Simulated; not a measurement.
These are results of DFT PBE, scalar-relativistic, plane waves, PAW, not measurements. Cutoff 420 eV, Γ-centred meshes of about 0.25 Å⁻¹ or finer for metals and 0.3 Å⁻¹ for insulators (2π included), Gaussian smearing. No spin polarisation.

A search over trial structures of AlCu6 gave this relaxed cell.

```cif
data_structure
_symmetry_space_group_name_H-M 'P6_3/m'
_symmetry_Int_Tables_number 176
_cell_length_a 6.8449
_cell_length_b 6.8449
_cell_length_c 4.2328
_cell_angle_alpha 90.000
_cell_angle_beta 90.000
_cell_angle_gamma 120.000
_cell_volume 171.75
loop_
_atom_site_label
_atom_site_type_symbol
_atom_site_symmetry_multiplicity
_atom_site_Wyckoff_symbol
_atom_site_fract_x
_atom_site_fract_y
_atom_site_fract_z
_atom_site_occupancy
Al1 Al 2 c 0.66667 0.33333 0.75000 1
Cu1 Cu 6 h 0.37949 0.47467 0.75000 1
Cu2 Cu 6 h 0.95361 0.19031 0.75000 1
```

Task: Is this structure dynamically stable?

Result: As far as tested, yes. The phonons on a 1×1×2 q mesh of the computed 14-atom cell show no imaginary mode. (Phonon run: 6×6×8 k mesh, Gaussian smearing of 0.10 eV.) The optical modes at Γ run from 109 to 294 cm⁻¹. Around Al lie 12 Cu at 2.59–2.60 Å; around Cu on its first site lie 9 Cu at 2.57–2.60 Å and 3 Al at 2.59 Å; Cu on its second site is surrounded by 11 Cu at 2.57–2.60 Å and 1 Al at 2.60 Å. The phonon run warned that its eigensolver hadn't fully converged.

Phonons of metals hang on the k mesh and the smearing.

Wall-clock times, where recorded: PBE cell relaxation (14 atoms), 2.2 min on one thread; PBE phonon run, 23 min on 3 threads. They ran on Intel Xeon 6975P-C (Granite Rapids). Launch command of the longer: `dft run input.yaml --threads 3 --pin off --max-ram 7680MiB --backend cpu --events-out ev --progress --plain --runs-dir out`. The times give a sense of scale, and aren't a controlled comparison. The hosts were shared, so the times are rough. The program was a development build.
